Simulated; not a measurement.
Method: DFT PBE, scalar-relativistic, plane waves, PAW. All cells share a 420 eV cutoff and Γ-centred k meshes spaced at most about 0.3 Å⁻¹ (about 0.25 or finer for metals, 2π included). No spin polarisation.

These are static total energies at zero pressure.

Two relaxed structures of ZnBi₂O₂:

A.

```yaml
crystal:
  lattice:
    - [4.64994, 0.00000, 0.00000]
    - [0.00000, 10.79952, 0.00000]
    - [0.00000, 0.00000, 4.64438]
  atoms:
    - { symbol: Zn, position: [0.00000, 0.00000, 0.00000] }
    - { symbol: Zn, position: [0.50000, 0.50000, 0.00000] }
    - { symbol: Bi, position: [0.14394, 0.34731, 0.50000] }
    - { symbol: Bi, position: [0.85606, 0.65269, 0.50000] }
    - { symbol: Bi, position: [0.64394, 0.15269, 0.50000] }
    - { symbol: Bi, position: [0.35606, 0.84731, 0.50000] }
    - { symbol: O, position: [0.73967, 0.12345, 0.00000] }
    - { symbol: O, position: [0.26033, 0.87655, 0.00000] }
    - { symbol: O, position: [0.23967, 0.37655, 0.00000] }
    - { symbol: O, position: [0.76033, 0.62345, 0.00000] }
```

B.

```yaml
crystal:
  lattice:
    - [-3.81052, 3.81052, 4.18066]
    - [3.81052, -3.81052, 4.18066]
    - [3.81052, 3.81052, -4.18066]
  atoms:
    - { symbol: Zn, position: [0.75000, 0.25000, 0.50000] }
    - { symbol: Zn, position: [0.00000, 0.00000, 0.00000] }
    - { symbol: Bi, position: [0.37500, 0.62500, 0.75000] }
    - { symbol: Bi, position: [0.37500, 0.12500, 0.75000] }
    - { symbol: Bi, position: [0.87500, 0.62500, 0.25000] }
    - { symbol: Bi, position: [0.37500, 0.62500, 0.25000] }
    - { symbol: O, position: [0.21146, 0.21146, 0.00000] }
    - { symbol: O, position: [0.96146, 0.46146, 0.50000] }
    - { symbol: O, position: [0.53854, 0.03854, 0.50000] }
    - { symbol: O, position: [0.78854, 0.78854, 0.00000] }
```

Question: Which would you expect to be lower, and how large is the difference?

Answer: B is lower, by 22 meV/atom. A has space group Pbam (No. 55), 23.3 Å³/atom and no gap on its mesh; B has space group I4_1/amd (No. 141), 24.3 Å³/atom and no gap. The lower one is the more open, so pressure narrows the difference. In A, Zn has 2 O at 1.80 Å; Bi is surrounded by 2 O at 2.39 Å; O is surrounded by 1 Zn at 1.80 Å and 2 Bi at 2.39 Å. In B, Zn is surrounded by 2 O at 1.77 Å; around Bi lie 2 O at 2.35 Å; O is surrounded by 1 Zn at 1.77 Å and 2 Bi at 2.35 Å. Both come from invented guesses. The lowest form computed isn't among them: it has space group Ibam (No. 72), 24.4 Å³/atom and lies 126 meV/atom below the best shown.

The k mesh leaves some 4 meV/atom of noise in the energy of each metallic cell. These runs have no spin–orbit coupling, which can matter for Bi. Cells relaxed within their symmetry can be saddle points. Some structure types and database cells were kept out of the candidates from the start, so a known form may be missing.
